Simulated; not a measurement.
## GeS₂ at a changed volume: ⁷³Ge NMR of the central transition

Cell: a structure deposited in the COD, relaxed with PBE at fixed cell and then changed (volume scaled by 0.96, ions relaxed).

Space group Fdd2 (No. 43); a = 11.5024, b = 22.0381, c = 6.7673 Å.

| site | Wyckoff | site symmetry | x | y | z |
| --- | --- | --- | --- | --- | --- |
| Ge1 | 8a | ..2 | 0.0000 | 0.0000 | 0.9925 |
| Ge3 | 16b | 1 | 0.6204 | 0.8600 | 0.5137 |
| S7 | 16b | 1 | 0.5458 | 0.4239 | 0.7886 |
| S11 | 16b | 1 | 0.6660 | 0.5167 | 0.1576 |
| S15 | 16b | 1 | 0.5573 | 0.3724 | 0.3218 |

One atom of each set is listed; the run and its k-mesh use a cell of 18 atoms with edges of 11.53, 6.67, 12.43 Å.

All values are calculated (DFT, PBE, plane waves and PAW, scalar-relativistic, 420 eV cutoff, Γ-centred 6×6×6 k-points, Fermi–Dirac smearing 0.02 eV), not measured.

⁷³Ge has I = 9/2 and Q = -196.0 mb (Pyykkö 2018); at 9.4 T its Larmor frequency is ν₀ = 14.0 MHz. Only the quadrupole interaction is simulated: positions count from each site's isotropic chemical shift, and shift anisotropy, dipolar and J coupling are left out.

(1) What does the ⁷³Ge spectrum (static powder) show for each site?

Results:

(1) 

```json
{"site": "Ge1", "first shell": "4 S at 2.24 Å", "C_Q (MHz)": "10.3", "η": "0.06", "P_Q (MHz)": "10.3", "δ_QIS (ppm)": "-745", "breadth (kHz)": "57.4"}
{"site": "Ge3", "first shell": "4 S at 2.22–2.24 Å", "C_Q (MHz)": "8.83", "η": "0.17", "P_Q (MHz)": "8.88", "δ_QIS (ppm)": "-558", "breadth (kHz)": "46.4"}
```

δ_QIS = −(ν_Q²/30ν₀²)[I(I+1) − 3/4](1 + η²/3) × 10⁶ ppm with ν_Q = 3|C_Q|/[2I(2I−1)]; it falls as 1/B₀² in ppm, and the breadth as 1/B₀ in kHz.

The database positions were far from equilibrium, so the relaxed structure may not be the compound's real one.

Timing: the run behind this (18 atoms in its input) took 2.8 min of wall time on 4 threads of Intel Xeon Platinum 8488C (Sapphire Rapids), with a peak memory of 2.5 GiB. Launch command: `dft run input.yaml --threads 4 --pin off --max-ram 8192MiB --backend cpu --events-out ev --progress --plain --runs-dir out`. The host was shared, and the program was a development build.
